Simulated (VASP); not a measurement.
# NaI: relaxation of the cell

NaI, Fm-3m (no. 225), 2 atoms in the cell. PBE; PAW potentials I_GW, Na_sv_GW (PBE set).

What the run is for: choice of potentials; Relaxation passes: 2.

## Input

INCAR.step1:
```
SYSTEM = NaI
  GGA = PE
  ISMEAR = 0
  SIGMA = 0.03
  LWAVE = .False.
  LCHARG = .False.
  NSW = 60
  PREC = Accurate
  LASPH = .True.
  LREAL = .False.
  ALGO = Normal
  EDIFF = 1E-7
  NELM = 120
  GGA_COMPAT = .False.
  IBRION = 2
  ISIF = 3
  EDIFFG = -0.005
  NELMIN = 4
  ENCUT = 570
  EFERMI = MIDGAP
```

INCAR.step3, as INCAR.step1 but for:
```
- NSW = 60
- IBRION = 2
- ISIF = 3
- EDIFFG = -0.005
- NELMIN = 4
+ ISIF = 2
```

KPOINTS:
```
k-points
0
Gamma
  6 6 6
```

POSCAR.step1:
```
NaI
1.0
    0.0000000000      3.2364000000      3.2364000000
    3.2364000000      0.0000000000      3.2364000000
    3.2364000000      3.2364000000      0.0000000000
I Na
1 1
Direct
    0.5000000000      0.5000000000      0.5000000000
    0.0000000000      0.0000000000      0.0000000000
```

Commands (each step's output is kept before the next begins):
```
cat potpaw_PBE.64/I_GW/POTCAR potpaw_PBE.64/Na_sv_GW/POTCAR > POTCAR
cp INCAR.step1 INCAR
cp POSCAR.step1 POSCAR
mpirun -np 1 vasp_std > vasp.out
cp CONTCAR POSCAR
mpirun -np 1 vasp_std > vasp.out
cp CONTCAR POSCAR
cp INCAR.step3 INCAR
mpirun -np 1 vasp_std > vasp.out
```

## Result

- Volume (A^3): 68.522
- Pressure left (GPa): 0.00
- Ionic steps: 5
- SCF steps in all: 63

Ionic steps (each pass sets up its plane waves anew for its first cell):

| Pass | Step | Energy (eV) | Volume (A^3/atom) | Pressure (GPa) | SCF steps |
|---|---|---|---|---|---|
| 1 | 1 | -7.47429 | 33.8990 | 0.17 | 14 |
| 1 | 2 | -7.47458 | 34.0785 | 0.09 | 7 |
| 1 | 3 | -7.47465 | 34.3325 | -0.03 | 7 |
| 1 | 4 | -7.47467 | 34.2610 | 0.00 | 7 |
| 2 | 5 | -7.47583 | 34.2610 | -0.00 | 14 |

The volume after each pass is 34.2610, 34.2610 A^3/atom.

VASP 6.6.1 took 90 s on 1 core (AMD EPYC 7R43 (Zen 3)), a shared host.
